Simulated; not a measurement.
Computed with DFT PBE, scalar-relativistic, plane waves, PAW. All cells share a 420 eV cutoff and Γ-centred k meshes spaced about 0.3 Å⁻¹ or finer (0.25 for metals, 2π included). No spin polarisation.

Temperature and zero-point effects are left out.

Two relaxed structures of GeBr₄:

A.

Space group P-43m (No. 215). a = 6.494 Å, b = 6.494 Å, c = 6.494 Å, α = 90.00°, β = 90.00°, γ = 90.00°
```
atom  site  symmetry       x       y       z
  Ge    1b      -43m  0.5000  0.5000  0.5000
  Br    4e       .3m  0.7049  0.7049  0.7049
```

B.

Space group C2 (No. 5). a = 12.764 Å, b = 6.634 Å, c = 6.705 Å, α = 90.00°, β = 121.18°, γ = 90.00°
```
atom  site  symmetry       x       y       z
  Ge    2a         2  0.0000  0.9999  0.0000
  Br    4c         1  0.1249  0.2002  0.9288
  Br    4c         1  0.1201  0.7998  0.3205
```

Question: Which is lower in energy, and by how much?

Answer: B is lower, by 8 meV/atom. A has space group P-43m (No. 215), 54.8 Å³/atom and a gap of 2.91 eV on its mesh; B has space group C2 (No. 5), 48.6 Å³/atom and a gap of 3.04 eV. In A, Ge is surrounded by 4 Br at 2.30 Å; around Br lies 1 Ge at 2.30 Å. In B, Ge is surrounded by 4 Br at 2.31 Å; Br on its first site has 1 Ge at 2.31 Å; around Br on its second site lies 1 Ge at 2.31 Å. Both come from trial cells of a structure search. The part of the Crystallography Open Database at hand lists GeBr4 in space groups No. 14, 205; no cell shown has one of them.

No dispersion correction is applied, so the spacing and binding between layers, chains or molecules are poorly described (P-43m, C2), and this can change margins and order among such cells. Kohn–Sham gaps at this level usually fall short of measured ones. With atoms moved at random, B came back. A had no clear such test and can be a saddle point.

Wall-clock times, where recorded: PBE cell relaxation (2 runs, 5 atoms), 13 to 25 s each on one thread; PBE phonon run, 4.3 min on 3 threads. They ran on Intel Xeon at 2.7 GHz. Launch command of the longest: `dft run input.yaml --threads 3 --pin off --max-ram 7680MiB --backend cpu --events-out ev --progress --plain --runs-dir out`. Each time covers all that its run computed. The hosts were shared with other jobs. The program was a development build.
